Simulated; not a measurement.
Theory: DFT PBE, scalar-relativistic, plane waves, PAW. Settings: cutoff 420 eV, Γ-centred meshes spaced at most about 0.3 Å⁻¹, and about 0.25 Å⁻¹ or finer for metals (2π included), Gaussian smearing. No spin polarisation.

Each guess is relaxed in cell and atoms at zero pressure, on a coarse mesh first where it starts far from rest and then on a converged one. The steps can't lower the symmetry of the start, but it can rise. Energies are static (0 K, no zero-point motion).

Two unrelaxed guesses for LuTlAu4:

A.

```yaml
crystal:
  lattice:
    - [0.00000, 4.12147, 4.12147]
    - [4.12147, 0.00000, 4.12147]
    - [4.12147, 4.12147, 0.00000]
  atoms:
    - { symbol: Lu, position: [0.75000, 0.75000, 0.75000] }
    - { symbol: Tl, position: [0.00000, 0.00000, 0.00000] }
    - { symbol: Au, position: [0.34749, 0.34749, 0.34749] }
    - { symbol: Au, position: [0.34749, 0.34749, 0.95752] }
    - { symbol: Au, position: [0.34749, 0.95752, 0.34749] }
    - { symbol: Au, position: [0.95752, 0.34749, 0.34749] }
```

B.

```yaml
crystal:
  lattice:
    - [4.00364, 0.00000, 0.00000]
    - [0.00000, 4.00364, 0.00000]
    - [0.00000, 0.00000, 6.88750]
  atoms:
    - { symbol: Lu, position: [0.00000, 0.00000, 0.00000] }
    - { symbol: Tl, position: [0.50000, 0.50000, 0.50000] }
    - { symbol: Au, position: [0.50000, 0.50000, 0.78163] }
    - { symbol: Au, position: [0.50000, 0.50000, 0.21837] }
    - { symbol: Au, position: [0.50000, 0.00000, 0.50000] }
    - { symbol: Au, position: [0.00000, 0.50000, 0.50000] }
```

Question: Where do they end, and which end is lower?

Answer: A ends lower, by 1.07 eV/atom. A: F-43m at 23.3 Å³/atom → F-43m at 20.9 Å³/atom; B: P4/mmm at 18.4 Å³/atom → P4/mmm at 34.5 Å³/atom. Counting all near atoms (those within 1.25 times the shortest distance at each site; a plus sign parts nearer from farther groups), the end of A has Lu 16, Tl 16, Au 6+6 and the end of B has Lu 8+8, Tl 6, Au 2. End of A. Conventional cell: a = 7.944 Å. Around Lu lie 12 Au at 3.29 Å and 4 Tl at 3.44 Å; Tl is surrounded by 12 Au at 3.29 Å and 4 Lu at 3.44 Å; Au has 6 Au at 2.80–2.81 Å, 3 Lu at 3.29 Å and 3 Tl at 3.29 Å. End of B. Conventional cell: a = 5.089 Å, c = 7.985 Å. Lu has 8 Au at 3.82 Å; Tl is surrounded by 4 Au at 2.54 Å and 2 Au at 2.71 Å; Au on a site of symmetry 4mm has 1 Au at 2.56 Å, 1 Tl at 2.71 Å, 4 Au at 3.72 Å and 4 Lu at 3.82 Å; 1 more site not described.

Ends held by symmetry can be saddle points. These runs have no spin–orbit coupling, which can matter for Au and Tl.
